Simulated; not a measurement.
An input:

```yaml
crystal:
  lattice:
    - [2.6622519657, 0.0, 0.0]
    - [0.0, 2.6622519657, 0.0]
    - [0.0, 0.0, 2.6622519657]
  atoms:
    - { symbol: Zn, position: [0.0, 0.0, 0.0] }
hamiltonian:
  xc: revpbe
  pseudopotentials:
    kind: paw
    paw:
      Zn: "pseudopotentials/Zn.paw"
basis:
  ecutwfc: 420
  fft_grid_basis: typed
kpoints:
  mp_grid: { grid: [19, 19, 19], shift: [0, 0, 0] }
magnetization:
  spin_polarized: false
scf:
  occupations: { method: fermi_dirac, width: 0.1 }
```

and its output:

```
Engine: dft, x86_64-unknown-linux-gnu
Pseudopotentials: kind: paw
Pseudopotential: Zn, paw, valence charge 12, recommended cutoff 420 eV (normal) 
Functional definition: revPBE
  parameter kappa = 1.245
  parameter beta = 0.06672455060314922
  exchange = pbe_x(kappa = kappa, mu = beta*pi^2/3)
  correlation = pbe_c(beta = beta)
Crystal: 1 atoms, lattice volume = 18.869 Å³
Basis set: ecut = 420 eV, 365 PW (Γ)
Bands: 10, of which v1, the nominal top of the filled ones, is band 6 counted from 1 (5 counted from 0)
Symmetry: 48 space group operations
Space group: Pm-3m (ITA 221), of the structure as read, at distance tolerance 2.7e-5 Å
k-points: 220 of 6859
Non-local potential: Zn, projectors of the file, l = 0: 2, l = 1: 2, l = 2: 3, l = 3: 1
PAW form: soft (Blöchl's): semilocal exchange-correlation on the pseudo side does not see the compensation charge
PAW frozen core: Zn, regenerated for the run's functional, and the local potential with it (the file was generated under x = pbe(κ = 0.804, μ = 0.2195149727645171), c = pbe(β = 0.06672455060314922))
PAW one-centre angular grid: Zn, 590 points (default); XC on 64 Gauss nodes
Initial density: superposition of atomic densities (neutral atoms: chi_scale 0, normalization atom), corrected by the library's trained network
Initial wavefunctions: pseudopotential atomic-orbital guess
Functional: x = revpbe(κ = 1.245, μ = 0.2195149727645171), c = pbe(β = 0.06672455060314922)
SCF iter   1: F=—  HF=-3322.681016 eV  |F-HF|=—  |Δ(HF+E_count)|=         —  Δρ=7.09e-3  dr2=4.99e-3  ethr=1.77e-3  ⟨swp⟩=5.2  Hψ=14163  notcnv=0
SCF iter   2: F=—  HF=-3322.680161 eV  |F-HF|=—  |Δ(HF+E_count)|=   8.55e-4  Δρ=1.87e-3  dr2=2.87e-4  ethr=4.16e-5  ⟨swp⟩=2.0  Hψ=5534  notcnv=0  defer=1
SCF iter   3: F=—  HF=-3322.679626 eV  |F-HF|=—  |Δ(HF+E_count)|=   5.36e-4  Δρ=3.73e-4  dr2=1.18e-5  ethr=2.39e-6  ⟨swp⟩=2.0  Hψ=3513  notcnv=0  defer=1
SCF iter   4: F=—  HF=-3322.679617 eV  |F-HF|=—  |Δ(HF+E_count)|=   8.36e-6  Δρ=2.06e-4  dr2=3.76e-6  ethr=9.86e-8  ⟨swp⟩=2.0  Hψ=3533  notcnv=0  defer=1
SCF iter   5: F=—  HF=-3322.679619 eV  |F-HF|=—  |Δ(HF+E_count)|=   1.85e-6  Δρ=1.09e-4  dr2=1.28e-6  ethr=3.14e-8  ⟨swp⟩=2.0  Hψ=3517  notcnv=0  defer=1
SCF iter   6: F=—  HF=-3322.679619 eV  |F-HF|=—  |Δ(HF+E_count)|=   2.30e-7  Δρ=5.86e-5  dr2=3.71e-7  ethr=1.07e-8  ⟨swp⟩=1.2  Hψ=2394  notcnv=0  defer=1
SCF iter   7: F=-3322.679619 eV  HF=-3322.679619 eV  |F-HF|=1.37e-8  |Δ(HF+E_count)|=   1.15e-7  Δρ=1.10e-5  dr2=1.29e-8  ethr=8.33e-10  ⟨swp⟩=1.4  Hψ=6730  notcnv=0
SCF 1 converged in 7 iterations: F = -3322.679619 eV  dr2 = 1.29e-8
SCF converged after 7 iterations
Free energy (F): -3322.679619 eV
Harris-Foulkes:  -3322.679619 eV  (|F-HF|=1.37e-8)
Internal energy: -3322.667947 eV  (E = F + TS)
E sigma→0 (E₀):  -3322.673783 eV
Entropy (-TS):   -0.011672 eV (-11.672 meV/atom)
Fermi energy:    8.060279 eV
--- Per-component energies (eV) ---
  E_band       = 18.699950
  E_kinetic    = 129.886433
  E_local      = -1705.866204  (includes V_loc(G=0)·N_el)
  E_nonlocal   = 610.791915
  E_hartree    = 713.319811
  E_xc         = -137.149127
  E_vxc        = -51.046952  (∫ρ·V_xc dr)
  E_paw        = -1828.650142  (= ΣΔE_a)
  E_vpaw       = -391.710607  (= ΣTr[D̂ρ^β])
  E_aug_tail   = -0.000380  (compensation charges beyond the density's cutoff)
  E_ewald      = -1104.943349
  E_core_change = -0.056904  (= ΣΔE_core)
  E_smearing   = -0.011672  (= −TS)
  E_closure    = 0.000000  (closes the sum)
  Σ components = -3322.679619   (vs F -3322.679619, Δ=0.00e0)
```

Cost: the run behind this needed 1.4 s of wall time on 2 threads of Intel Xeon Platinum 8259CL (Skylake/Cascade Lake). The host was shared, and the program was a development build.
